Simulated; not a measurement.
Elements on the sites of an ideal rock salt lattice, at a guessed lattice constant:

```yaml
crystal:
  lattice:
    - [2.31455, 2.31455, 4.62910]
    - [-2.31455, -2.31455, 4.62910]
    - [6.94365, -4.62910, 2.31455]
  atoms:
    - { symbol: N, position: [0.95000, 0.75000, 0.60000] }
    - { symbol: N, position: [0.85000, 0.25000, 0.80000] }
    - { symbol: N, position: [0.35000, 0.75000, 0.80000] }
    - { symbol: N, position: [0.75000, 0.75000, 0.00000] }
    - { symbol: N, position: [0.15000, 0.75000, 0.20000] }
    - { symbol: N, position: [0.05000, 0.25000, 0.40000] }
    - { symbol: N, position: [0.55000, 0.75000, 0.40000] }
    - { symbol: N, position: [0.45000, 0.25000, 0.60000] }
    - { symbol: N, position: [0.25000, 0.25000, 0.00000] }
    - { symbol: N, position: [0.65000, 0.25000, 0.20000] }
    - { symbol: Sc, position: [0.30000, 0.50000, 0.40000] }
    - { symbol: Sc, position: [0.80000, 0.00000, 0.40000] }
    - { symbol: Sc, position: [0.70000, 0.50000, 0.60000] }
    - { symbol: Sc, position: [0.50000, 0.50000, 0.00000] }
    - { symbol: Sc, position: [0.90000, 0.50000, 0.20000] }
    - { symbol: Zr, position: [0.20000, 0.00000, 0.60000] }
    - { symbol: Zr, position: [0.10000, 0.50000, 0.80000] }
    - { symbol: Zr, position: [0.60000, 0.00000, 0.80000] }
    - { symbol: Zr, position: [0.00000, 0.00000, 0.00000] }
    - { symbol: Zr, position: [0.40000, 0.00000, 0.20000] }
```

Cell and atoms were relaxed without symmetry on coarser meshes and computed once more. Level of theory: DFT PBE, scalar-relativistic, plane waves, PAW.

Settings: cutoff 420 eV, Γ-centred mesh 7×6×4 on the computed 20-atom cell, Gaussian smearing of 0.10 eV; no spin polarisation.

The relaxation ran on 3×3×2 (shifted) and then 4×4×3 k points with a smearing of 0.1 eV, from sites shaken by 0.02 Å.

Task: What does the relaxation give?

Result: A volume of 11.79 Å³/atom and no gap on the mesh. It lies 1.86 eV/atom below the elements' standard states (static lattices, no corrections for gases). The atoms leave their sites by 0.01 Å (root mean square) and 0.03 Å at most, and the cell stretches by up to 0.1 % at fixed volume.

```yaml
crystal:
  lattice:
    - [2.27240, 2.27189, 4.55346]
    - [-2.27794, -2.27219, 4.55640]
    - [6.83400, -4.55406, 2.27346]
  atoms:
    - { symbol: N, position: [0.95116, 0.74920, 0.59712] }
    - { symbol: N, position: [0.84816, 0.24991, 0.79918] }
    - { symbol: N, position: [0.35136, 0.74878, 0.79911] }
    - { symbol: N, position: [0.74835, 0.74709, 0.00104] }
    - { symbol: N, position: [0.14898, 0.75002, 0.19934] }
    - { symbol: N, position: [0.05026, 0.24791, 0.39997] }
    - { symbol: N, position: [0.54839, 0.75093, 0.39989] }
    - { symbol: N, position: [0.45053, 0.24945, 0.59711] }
    - { symbol: N, position: [0.24910, 0.25180, 0.00102] }
    - { symbol: N, position: [0.65024, 0.24880, 0.19936] }
    - { symbol: Sc, position: [0.30008, 0.49938, 0.39834] }
    - { symbol: Sc, position: [0.79906, 0.99938, 0.40032] }
    - { symbol: Sc, position: [0.70121, 0.49937, 0.59632] }
    - { symbol: Sc, position: [0.49917, 0.49936, 0.00040] }
    - { symbol: Sc, position: [0.89853, 0.49942, 0.20166] }
    - { symbol: Zr, position: [0.20138, 0.99938, 0.59600] }
    - { symbol: Zr, position: [0.09885, 0.49942, 0.80070] }
    - { symbol: Zr, position: [0.59967, 0.99933, 0.79906] }
    - { symbol: Zr, position: [0.99845, 0.99939, 0.00190] }
    - { symbol: Zr, position: [0.40012, 0.99940, 0.19856] }
```

Cost: 2 runs of about 4.3 core-minutes in all (earlier runs that led there not counted), on Intel Xeon 6975P-C (Granite Rapids) (shared hosts).